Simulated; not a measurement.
# YSb: Boltzmann equation against the high-temperature formula — the program, plane waves and PAW

Space group Fm-3m (No. 225), 2 atoms in the cell of the first input below: a = 4.386 Å, b = 4.386 Å, c = 4.386 Å, α = 60.00°, β = 60.00°, γ = 60.00°.

The cell was built from a prototype of a structure type listed for this compound, relaxed without spin–orbit coupling to zero pressure (pressure 0.1 GPa with this functional, without spin–orbit coupling). Functional: PBE.

Input:

```yaml
crystal:
  lattice:
    - [0.0, 3.1011371727, 3.1011371727]
    - [3.1011371727, 0.0, 3.1011371727]
    - [3.1011371727, 3.1011371727, 0.0]
  atoms:
    - { symbol: "Y", position: [0.5, 0.5, 0.5] }
    - { symbol: Sb, position: [0.0, 0.0, 0.0] }
basis:
  ecutwfc: 420
  ecutrho_ratio: 4
kpoints:
  mp_grid: { grid: [10, 10, 10] }
hamiltonian:
  xc: pbe
scf:
  occupations: { method: methfessel_paxton, width: 0.2 }
output: {}
phonons:
  supercell: [2, 2, 2]
  qpath:
    path:
      - [[0.0, 0.0, 0.0], [0.5, 0.0, 0.5], [0.625, 0.25, 0.625]]
      - [[0.375, 0.375, 0.75], [0.0, 0.0, 0.0], [0.5, 0.5, 0.5], [0.5, 0.25, 0.75], [0.5, 0.0, 0.5]]
    npoints: 6
  electrical_resistivity: { mesh: [20, 20, 20], temperatures: [50, 100, 200, 300, 500] }
  superconductivity: { mesh: [20, 20, 20], eliashberg_equations: false }
```

```bash
dft run input.yaml --threads 8 --pin off --max-ram 15360MiB --backend cpu --events-out ev --progress --plain --runs-dir out
```

Time: 57 s on 8 threads of AMD EPYC 7R43 64-Core Processor (Zen 3) (shared host), peak memory 3.1 GiB.

λ_tr,xx from the finest mesh down: 0.111, 0.107, 0.106. The next coarser mesh moves the resistivity at 300 K by 18 % along the axis that moves most.

The run gives λ_tr,xx = 0.111 and a Drude plasma energy ħω_p,xx = 2.48 eV.

Q: Estimate the resistivity along x at 300 K from the high-temperature formula.

A: ħ/τ = 2π λ_tr k_B T = 0.0180 eV and ρ = 1/(ε0 ω_p² τ) = 21.76 μΩ cm. The Boltzmann solution gives 20.94 μΩ cm, so the estimate is 4 % high, which is less than the mesh moves the solution along x.

| T (K) | ρ_xx (μΩ cm) | ρ_zz (μΩ cm) | formula, xx | R_H, field along x, y or z (10⁻¹¹ m³/C) |
| --- | --- | --- | --- | --- |
| 50 | 1.13 | 1.13 | 3.63 | 155 |
| 100 | 5.13 | 5.13 | 7.25 | 82.8 |
| 200 | 13.33 | 13.33 | 14.51 | 58.5 |
| 300 | 20.94 | 20.94 | 21.76 | 55.8 |
| 500 | 35.64 | 35.64 | 36.27 | 58.4 |

At 300 K the next coarser mesh moves R_H by up to 13 %.

At 50 K the solution is 0.31 times the linear formula, and at 500 K 0.98 times. The formula is meant for temperatures above the phonon energies and for bands that vary little within k_B T.

Caveats: few states lie at the Fermi level, as in a semimetal, so the smearing of 0.2 eV and the mesh draw its small Fermi surface poorly; in a semimetal R_H is a small difference of electron and hole terms, so even its sign is unsure; no spin-orbit coupling, which matters for these elements; not converged in the fine mesh; small supercell, couplings not converged in it.
